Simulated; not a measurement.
Method: DFT PBE, scalar-relativistic, plane waves, PAW. All cells share a 420 eV cutoff and Γ-centred k meshes spaced at most about 0.3 Å⁻¹ (about 0.25 or finer for metals, 2π included). No spin polarisation in the final relaxations.

Temperature and zero-point effects are left out.

Two forms of InTeO2 were relaxed alike.

A. Space group P6/mmm (No. 191), hexagonal, a = 3.812 Å, c = 6.463 Å. Around In lie 6 O at 2.20 Å and 2 Te at 3.23 Å; Te has 2 In at 3.23 Å; O is surrounded by 3 In at 2.20 Å and 3 O at 2.20 Å.

B. Space group P4/mmm (No. 123), tetragonal, a = 4.350 Å, c = 3.169 Å. Around In lie 8 O at 2.69 Å, 4 Te at 3.08 Å and 2 In at 3.17 Å; around Te lie 8 O at 2.69 Å, 4 In at 3.08 Å and 2 Te at 3.17 Å; around O lie 4 In at 2.69 Å, 4 Te at 2.69 Å and 6 O at 3.08–3.17 Å.

Question: Which form is favoured at zero pressure, and by what margin per atom?

Answer: B is lower, by 6 meV/atom. A has space group P6/mmm (No. 191), 20.3 Å³/atom and no gap on its mesh; B has space group P4/mmm (No. 123), 15.0 Å³/atom and no gap. Counting O or Te atoms around In (for each partner element, those within 1.25 times its shortest distance or 1.15 times the sum of covalent radii, where it is the nearest in units of that sum or under 1.3; a plus sign parts groups by distance over the sum of covalent radii), A has In 8 and B has In 4+8. The denser one is the lower, and pressure would at first widen the difference. Both come from invented guesses. A third cell relaxed alike, in Pmmm, lies 0.53 eV/atom below the lower of the two.

The k mesh leaves some 4 meV/atom of noise in the energy of each metallic cell. These runs have no spin–orbit coupling, which can matter for Te. In P6/mmm, P4/mmm an odd number of electrons in the primitive cell allows no gap without spin; a larger cell or a magnetic state could open one. A magnetic state wasn't ruled out in cells without spin, among them P6/mmm, P4/mmm. Cells relaxed within their symmetry can be saddle points.

Cost: 3 of the runs behind this (PBE cell relaxation; inputs of 4 atoms) needed 90 s to 6.8 min of wall time each, on one thread of Intel Xeon at 2.5 GHz (Skylake/Cascade Lake). Launch command: `dft run input.yaml --threads 1 --pin off --max-ram 2560MiB --backend cpu --events-out ev --progress --plain --runs-dir out`. The hosts were shared, so the times are rough. The program was a development build.
